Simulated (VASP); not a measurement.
**From an unnamed-code input to VASP: CuCl (strained zincblende)**

Unnamed-code input

```yaml
crystal:
  lattice:
    - [0.0133937809, 2.6787561796, 2.6787561796]
    - [2.6787561796, 0.0133937809, 2.6787561796]
    - [2.6921499605, 2.6921499605, 0.0]
  atoms:
    - { symbol: Cu, position: [0.0016143696, 0.0016143696, -0.0016143696] }
    - { symbol: Cl, position: [0.2483856304, 0.2483856304, 0.2516143696] }
kpoints:
  mp_grid: { grid: [8, 8, 8] }
  band_path:
    path:
      - [0.0, 0.0, 0.0]
      - [-0.5, -0.5, 0.0]
      - [-0.375, -0.375, 0.25]
      - [-0.375, 0.0, 0.375]
      - [0.0, 0.0, 0.5]
      - [-0.5, -0.25, 0.25]
    npoints: 1
hamiltonian:
  xc: r2scan
scf:
  occupations: { method: fixed }
  n_extra_bands: 4
output:
  forces: true
  stress: true
  eigenvalues: true
```

Task: Write VASP inputs for this cell and level of theory.

Result: 

INCAR

```
SIGMA = 0.01
ALGO = Normal
ENCUT = 520
NSW = 0
ISMEAR = 0
NBANDS = 16
IBRION = -1
LREAL = .FALSE.
LWAVE = .FALSE.
LCHARG = .FALSE.
PREC = Accurate
EDIFF = 1E-7
NELM = 120
LASPH = .TRUE.
METAGGA = R2SCAN
ISIF = 2
```

KPOINTS

```
KPOINTS created by Atomic Simulation Environment
0
Gamma
8 8 8
0 0 0
```

KPOINTS_OPT

```
special points
6
Reciprocal
0.0000000000 0.0000000000 0.0000000000 1
-0.5000000000 -0.5000000000 0.0000000000 1
-0.3750000000 -0.3750000000 0.2500000000 1
-0.3750000000 0.0000000000 0.3750000000 1
0.0000000000 0.0000000000 0.5000000000 1
-0.5000000000 -0.2500000000 0.2500000000 1
```

POSCAR

```
Cu Cl
 1.0000000000000000
     0.0133937809000000    2.6787561796000001    2.6787561796000001
     2.6787561796000001    0.0133937809000000    2.6787561796000001
     2.6921499605000001    2.6921499605000001    0.0000000000000000
 Cu  Cl
   1   1
Cartesian
 -0.0000000000000000 -0.0000000000000000  0.0086490049873686
  1.3460749802500003  1.3460749802500003  1.3307290848126314
```

VASP ran with the recommended PBE PAW datasets (18 valence electrons in the cell). Other inputs would serve too.

|  | unnamed code | VASP |
| --- | --- | --- |
| gap between bands v and c | 0.96 eV | 0.94 eV |
| least direct gap | 0.96 eV | 0.94 eV |
| pressure | 0.0 GPa | 0.1 GPa |

The two codes use different PAW datasets and cutoffs. VASP's cell holds 18 valence electrons and the unnamed code's 26. The unnamed code's stress includes a Pulay correction; VASP's doesn't.

Time and hardware: the r2SCAN single point behind this (2 atoms in its input) took 3 min (wall time) on one MPI rank of Intel Xeon Platinum 8488C. Command: `mpirun -np 1 vasp_std`. The host was shared, so the time is rough.
